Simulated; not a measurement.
GeClI (Janus 1T monolayer) at its r2SCAN geometry, run at 4 levels of theory. All values are calculated for a non-magnetic cell, which may be hypothetical.

The PBE+SOC input:
```yaml
crystal:
  lattice:
    - [4.1060477919, 0.0, 0.0]
    - [-2.053023896, 3.5559416969, 0.0]
    - [0.0, 0.0, 29.5392574408]
  atoms:
    - { symbol: Ge, position: [0.0, 0.0, 0.3102021447] }
    - { symbol: Cl, position: [0.3333333333, 0.6666666667, 0.35539301] }
    - { symbol: I, position: [0.6666666667, 0.3333333333, 0.2484427169] }
  periodic: [true, true, false]
kpoints:
  mp_grid: { grid: [12, 12, 1] }
  band_path:
    path:
      - [0.0, 0.0, 0.0]
      - [0.5, 0.0, 0.0]
      - [0.3333333333, 0.3333333333, 0.0]
      - [0.145833, 0.145833, 0.0]
    npoints: 1
hamiltonian:
  xc: pbe
scf:
  occupations: { method: fixed }
  n_extra_bands: 8
magnetization:
  noncollinear: true
  spin_orbit: true
output:
  forces: true
  stress: true
  eigenvalues: true
```

Main results, then, where recorded, the levels near the gap in eV from the Fermi energy (columns number the bands from 0), one row a point of the path (Γ, M, K, K–Γ (0.56)):
```
Crystal: 3 atoms, lattice volume = 431.299 Å³
Symmetry: 6 space group operations + 6 with time reversal
Magnetic group: BNS 156.50 (UNI 1280)
```
```
Basis set: ecut = 420 eV, 8379 PW (Γ)
k-points: 19 of 144 (time reversal used)
SCF converged after 8 iterations
Free energy (F): -12892.174021 eV
Fermi energy:    -6.344557 eV
--- Forces (eV/Å), atoms counted from 1 ---
  atom   1  Ge      0.00000      0.00000      0.05473
  atom   2  Cl      0.00000      0.00000      0.06905
  atom   3  I       0.00000      0.00000    -0.12381
--- 2D stress c σ (N/m, compression-positive) ---
        0.420142       0.000000       0.000000
        0.000000       0.420142       0.000000
        0.000000       0.000000       0.000000
  P = ½ c Tr σ = 0.4201 N/m
```
```tsv
band_28	band_29	band_30	band_31	band_32	band_33	band_34	band_35	band_36	band_37	band_38	band_39	band_40	band_41	band_42	band_43
-2.157	-2.157	-1.741	-1.741	-1.161	-1.161	-0.434	-0.434	-0.195	-0.195	2.389	2.389	3.209	3.209	3.426	3.426
-2.882	-2.882	-2.509	-2.509	-1.633	-1.633	-1.011	-1.011	-0.763	-0.763	3.215	3.215	4.205	4.205	4.365	4.365
-3.473	-3.280	-3.195	-2.998	-1.913	-1.528	-1.410	-1.269	-0.296	-0.102	3.714	3.752	4.278	4.391	4.434	4.536
-2.967	-2.807	-2.150	-1.987	-1.754	-1.391	-1.108	-0.860	-0.220	0.012	3.028	3.233	3.537	3.665	4.150	4.191
```

The PBE+SOC gap is indirect, 2.38 eV (K–Γ (0.56 of the way from K) to Γ), below the direct gap of 2.58 eV at Γ.

Task: In the first input these blocks are replaced (the band path and keys that only write files left aside):
```yaml
hamiltonian:
  xc: r2scan
scf:
  occupations: { method: fixed }
  n_extra_bands: 4
```
(magnetization left out)
What comes out?

Result:
```
Basis set: ecut = 500 eV, 10997 PW (Γ)
k-points: 19 of 144 (time reversal used)
SCF converged after 8 iterations
Free energy (F): -12916.034397 eV
Fermi energy:    -6.730976 eV
--- Forces (eV/Å), atoms counted from 1 ---
  atom   1  Ge      0.00000      0.00000      0.00250
  atom   2  Cl      0.00000      0.00000    -0.00599
  atom   3  I       0.00000      0.00000      0.00349
--- 2D stress c σ (N/m, compression-positive) ---
       -0.047266       0.000000       0.000000
        0.000000      -0.047266       0.000000
        0.000000       0.000000       0.000000
  P = ½ c Tr σ = -0.0473 N/m
```
```tsv
band_14	band_15	band_16	band_17	band_18	band_19	band_20	band_21
-2.234	-1.671	-0.572	-0.474	-0.474	2.883	3.669	3.669
-2.902	-2.508	-1.422	-1.045	-0.726	3.678	4.600	4.836
-3.369	-3.094	-1.659	-1.341	-0.061	4.175	4.745	4.983
-2.886	-1.997	-1.511	-0.973	0.008	3.539	4.037	4.604
```
The r2SCAN gap is indirect, 2.88 eV (K–Γ (0.56 of the way from K) to Γ), below the direct gap of 3.25 eV at Γ–M (0.33 of the way from Γ). The mean stress is close to zero (-0.05 N/m).

Task: In the first input these blocks are replaced (the band path and keys that only write files left aside):
```yaml
kpoints:
  mp_grid: { grid: [6, 6, 1] }
hamiltonian:
  xc: r2scanh
scf:
  occupations: { method: fixed }
  n_extra_bands: 4
```
(magnetization left out)
What comes out?

Result:
```
Basis set: ecut = 500 eV, 10997 PW (Γ)
k-points: 7 of 36 (time reversal used)
Exchange kernel: α = 0.1000, full range, Wigner–Seitz truncation, v(0) = 21285.3830 eV·Å³, q-mesh 6×6×1
hybrid outer 1: dexx = +5.456e-4 eV, tail = 1.31e-6 eV
hybrid outer 2: dexx = +7.614e-9 eV, tail = 2.98e-10 eV, Δε = 6.08e-4 eV, ΔF = 1.40e-3 eV/Å
hybrid SCF converged: 2 outer / 12 inner (+5 warm-up)
Free energy (F): -12915.560528 eV
Fermi energy:    -7.073319 eV
--- Forces (eV/Å), atoms counted from 1 ---
  atom   1  Ge      0.00000      0.00000    -0.00171
  atom   2  Cl      0.00000      0.00000    -0.03415
  atom   3  I       0.00000      0.00000      0.03593
--- 2D stress c σ (N/m, compression-positive) ---
       -0.115403       0.000000       0.000000
        0.000000      -0.115403       0.000000
        0.000000       0.000000       0.000000
  P = ½ c Tr σ = -0.1154 N/m
```
```tsv
band_14	band_15	band_16	band_17	band_18	band_19	band_20	band_21
-2.387	-1.801	-0.576	-0.492	-0.492	3.418	4.236	4.236
-3.069	-2.657	-1.503	-1.096	-0.764	4.237	5.198	5.428
-3.546	-3.245	-1.770	-1.408	-0.072	4.746	5.351	5.589
-3.044	-2.121	-1.598	-1.018	0.010	4.095	4.608	5.203
```
With r2SCANh the valence top lies at K–Γ (0.56 of the way from K) and the conduction bottom at Γ, 3.41 eV higher; the smallest vertical gap, at Γ–M (0.33 of the way from Γ), is 3.79 eV. The mean stress, -0.1 N/m, is small, and the program warns that its thresholds are loose for a hybrid's stress.

Task: In the first input these blocks are replaced (the band path and keys that only write files left aside):
```yaml
kpoints:
  mp_grid: { grid: [6, 6, 1] }
hamiltonian:
  xc: hse06
scf:
  occupations: { method: fixed }
  n_extra_bands: 4
```
(magnetization left out)
What comes out?

Result:
```
Basis set: ecut = 420 eV, 8379 PW (Γ)
k-points: 7 of 36 (time reversal used)
Exchange kernel: α = 0.2500, screened, ω = 0.2079 Å⁻¹, Wigner–Seitz truncation, v(0) = 1046.8281 eV·Å³, q-mesh 6×6×1
hybrid outer 1: dexx = +8.887e-3 eV, tail = 5.40e-5 eV
hybrid outer 2: dexx = +5.793e-7 eV, tail = 2.31e-8 eV, Δε = 3.97e-3 eV, ΔF = 1.41e-2 eV/Å
hybrid outer 3: dexx = +2.571e-10 eV, tail = 4.58e-10 eV, Δε = 5.73e-5 eV, ΔF = 1.06e-4 eV/Å
hybrid SCF converged: 3 outer / 16 inner (+2 warm-up)
Free energy (F): -12894.996492 eV
Fermi energy:    -7.073881 eV
--- Forces (eV/Å), atoms counted from 1 ---
  atom   1  Ge      0.00000      0.00000      0.02080
  atom   2  Cl      0.00000      0.00000    -0.05039
  atom   3  I       0.00000      0.00000      0.02959
--- 2D stress c σ (N/m, compression-positive) ---
       -0.020596       0.000000       0.000000
        0.000000      -0.020596       0.000000
        0.000000       0.000000       0.000000
  P = ½ c Tr σ = -0.0206 N/m
```
```tsv
band_14	band_15	band_16	band_17	band_18	band_19	band_20	band_21
-2.466	-1.857	-0.569	-0.461	-0.461	3.354	4.272	4.272
-3.147	-2.729	-1.519	-1.095	-0.782	4.201	5.230	5.404
-3.644	-3.302	-1.814	-1.412	-0.081	4.732	5.386	5.567
-3.116	-2.175	-1.613	-1.009	0.011	4.087	4.600	5.211
```
HSE06 gives an indirect gap of 3.34 eV, from K–Γ (0.56 of the way from K) to Γ; the least direct gap is 3.76 eV at Γ–M (0.33 of the way from Γ). The mean stress, 0.0 N/m, is small, and the program warns that its thresholds are loose for a hybrid's stress.

Small level splittings and stresses of the hybrids carry the error of their coarser meshes.

Totals of different functionals, or with and without spin-orbit coupling, can't be compared.

Only the levels marked +SOC include spin-orbit coupling.

The meshes of the hybrids are coarse, so their gaps aren't converged to the digits shown.

Cost: 7 timed runs behind this (inputs of 3 atoms) took 7.4 s to 2.9 min of wall time each (median 30 s), on 4 threads of Arm Neoverse V2. Of these: PBE band structure, 7.4 s; r2SCAN single point, 13 s; r2SCAN relaxation, 24 s; PBE relaxation, 36 s; r2SCANh single point, 2.8 min; HSE06 single point, 2.9 min. Launch command: `dft run input.yaml --threads 4 --pin off --max-ram 5529MiB --backend cpu --events-out ev --progress --plain --runs-dir out`. This isn't a like-for-like benchmark. The hosts were shared with other jobs. The program was a development build.
